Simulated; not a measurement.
Input

```yaml
crystal:
  lattice:
    - [0.0, 2.0843754853, 2.0843754853]
    - [2.0843754853, 0.0, 2.0843754853]
    - [2.0843754853, 2.0843754853, 0.0]
  atoms:
    - { symbol: Ge, position: [0.0, 0.0, 0.0] }
hamiltonian:
  xc: lda
  pseudopotentials:
    kind: paw_fr
    paw:
      Ge: "pseudopotentials/Ge.paw"
basis:
  ecutwfc: 420
  fft_grid_basis: typed
kpoints:
  mp_grid: { grid: [13, 13, 13], shift: [0, 0, 0] }
magnetization:
  noncollinear: true
  spin_orbit: true
scf:
  occupations: { method: fermi_dirac, width: 0.1 }
```

Terminal output

```
Warning: the record states the generating functional pbe (its physics header spells it `PBE`), which answers neither for hamiltonian.xc's functional nor for the lda family's — results may be inconsistent (PPs are generated against a specific XC)
Engine: dft, x86_64-unknown-linux-gnu
Pseudopotentials: kind: paw_fr
Pseudopotential: Ge, paw_fr, valence charge 14, recommended cutoff 420 eV (normal) 
Functional definition: SPW92
  exchange = slater_x
  correlation = pw_c
non-collinear run that drives no moment, with spin-orbit: no starting moment large enough to seed its density (crystal.atoms[].spin), no starting occupations that ask for one, no magnetisation constraint and no magnetic field, so the semilocal B_xc is pinned to zero
Crystal: 1 atoms, lattice volume = 18.112 Å³
Basis set: ecut = 420 eV, 339 PW (Γ)
Bands: 22, of which v1, the nominal top of the filled ones, is band 14 counted from 1 (13 counted from 0)
Symmetry: 48 space group operations + 48 with time reversal
Magnetic group: BNS 225.117 (UNI 1619), of the structure as read, at distance tolerance 2.6e-5 Å
k-points: 84 of 2197
Projection manifold: j_resolved (fully-relativistic pseudo-atomic orbitals)
Non-local potential: Ge, projectors of the file, l = 0: 2, l = 1: 4, l = 2: 6, l = 3: 2
PAW form: soft (Blöchl's): semilocal exchange-correlation on the pseudo side does not see the compensation charge
PAW frozen core: Ge, regenerated for the run's functional, and the local potential with it (the file was generated under x = pbe(κ = 0.804, μ = 0.2195149727645171), c = pbe(β = 0.06672455060314922))
PAW one-centre angular grid: Ge, 590 points (default); XC on 64 Gauss nodes
Initial density: superposition of atomic densities (chi_scale 0.1, normalization cell)
Initial wavefunctions: pseudopotential atomic-orbital guess
Functional: x = slater, c = lda
SCF iter   1: F=—  HF=-4215.510325 eV  |F-HF|=—  |Δ(HF+E_count)|=         —  Δρ=9.47e-3  dr2=1.64e-2  dr2_m=0.00e0 (ungated)  ethr=3.10e-3  |M|=0.00e0 ∫|m|=0.00e0 μB  |m|>n=0.0e0 m-floor=0.0e0 τ_xc=0.0e0  β_m=0.30  ⟨swp⟩=7.3  Hψ=6194  notcnv=0  defer=8
SCF iter   2: F=—  HF=-4215.506862 eV  |F-HF|=—  |Δ(HF+E_count)|=   3.46e-3  Δρ=7.82e-3  dr2=1.14e-2  dr2_m=0.00e0 (ungated)  ethr=1.17e-4  |M|=0.00e0 ∫|m|=0.00e0 μB  |m|>n=0.0e0 m-floor=0.0e0 τ_xc=0.0e0  β_m=0.59  ⟨swp⟩=1.0  Hψ=1262  notcnv=0  defer=34
SCF iter   3: F=—  HF=-4215.503722 eV  |F-HF|=—  |Δ(HF+E_count)|=   3.14e-3  Δρ=3.33e-3  dr2=8.07e-4  dr2_m=0.00e0 (ungated)  ethr=8.16e-5  |M|=0.00e0 ∫|m|=0.00e0 μB  |m|>n=0.0e0 m-floor=0.0e0 τ_xc=0.0e0  β_m=0.67  ⟨swp⟩=2.0  Hψ=1625  notcnv=0  defer=34
SCF iter   4: F=—  HF=-4215.502851 eV  |F-HF|=—  |Δ(HF+E_count)|=   8.70e-4  Δρ=5.77e-4  dr2=5.96e-5  dr2_m=0.00e0 (ungated)  ethr=5.77e-6  |M|=0.00e0 ∫|m|=0.00e0 μB  |m|>n=0.0e0 m-floor=0.0e0 τ_xc=0.0e0  β_m=0.63  ⟨swp⟩=2.0  Hψ=1397  notcnv=0  defer=34
SCF iter   5: F=—  HF=-4215.502810 eV  |F-HF|=—  |Δ(HF+E_count)|=   4.09e-5  Δρ=4.58e-4  dr2=1.32e-5  dr2_m=0.00e0 (ungated)  ethr=4.26e-7  |M|=0.00e0 ∫|m|=0.00e0 μB  |m|>n=0.0e0 m-floor=0.0e0 τ_xc=0.0e0  β_m=0.81  ⟨swp⟩=2.0  Hψ=1398  notcnv=0  defer=34
SCF iter   6: F=—  HF=-4215.502821 eV  |F-HF|=—  |Δ(HF+E_count)|=   1.03e-5  Δρ=3.30e-4  dr2=8.62e-6  dr2_m=0.00e0 (ungated)  ethr=9.43e-8  |M|=0.00e0 ∫|m|=0.00e0 μB  |m|>n=0.0e0 m-floor=0.0e0 τ_xc=0.0e0  β_m=0.91  ⟨swp⟩=1.8  Hψ=1165  notcnv=0  defer=34
SCF iter   7: F=—  HF=-4215.502818 eV  |F-HF|=—  |Δ(HF+E_count)|=   2.64e-6  Δρ=6.16e-5  dr2=2.99e-7  dr2_m=0.00e0 (ungated)  ethr=6.16e-8  |M|=0.00e0 ∫|m|=0.00e0 μB  |m|>n=0.0e0 m-floor=0.0e0 τ_xc=0.0e0  β_m=0.95  ⟨swp⟩=2.0  Hψ=1244  notcnv=0  defer=34
SCF iter   8: F=-4215.502818 eV  HF=-4215.502818 eV  |F-HF|=1.66e-9  |Δ(HF+E_count)|=   1.17e-7  Δρ=5.10e-6  dr2=1.94e-9  dr2_m=0.00e0 (ungated)  ethr=7.14e-10  |M|=0.00e0 ∫|m|=0.00e0 μB  |m|>n=0.0e0 m-floor=0.0e0 τ_xc=0.0e0  ⟨swp⟩=2.0  Hψ=1840  notcnv=0
SCF 1 converged in 8 iterations: F = -4215.502818 eV  dr2 = 1.94e-9
SCF converged after 8 iterations
Magnetization: |M| = 0.0000 μB,  M = (+0.0000, +0.0000, +0.0000) μB
Absolute magnetization: 0.0000 μB (∫|m|)
  site 0: m = (+0.0000, +0.0000, +0.0000) μB, |m| = 0.0000 μB  (R = 1.22 Å)
Free energy (F): -4215.502818 eV
Harris-Foulkes:  -4215.502818 eV  (|F-HF|=1.66e-9)
Internal energy: -4215.488058 eV  (E = F + TS)
E sigma→0 (E₀):  -4215.495438 eV
Entropy (-TS):   -0.014760 eV (-14.760 meV/atom)
Fermi energy:    11.492630 eV
--- Per-component energies (eV) ---
  E_band       = -109.867910
  E_kinetic    = 111.458210
  E_local      = -2099.176725  (includes V_loc(G=0)·N_el)
  E_nonlocal   = 418.059276
  E_hartree    = 917.577359
  E_xc         = -75.767462
  E_vxc        = -65.720084  (∫ρ·V_xc dr)
  E_paw        = -1937.530151  (= ΣΔE_a)
  E_vpaw       = -309.641164  (= ΣTr[D̂ρ^β])
  E_aug_tail   = 0.000419  (compensation charges beyond the density's cutoff)
  E_ewald      = -1552.023163
  E_core_change = 1.914179  (= ΣΔE_core)
  E_smearing   = -0.014760  (= −TS)
  E_closure    = 0.000000  (closes the sum)
  Σ components = -4215.502818   (vs F -4215.502818, Δ=0.00e0)
```

The run behind this took 1.3 s on 2 threads (processor not recorded). The program was a development build.
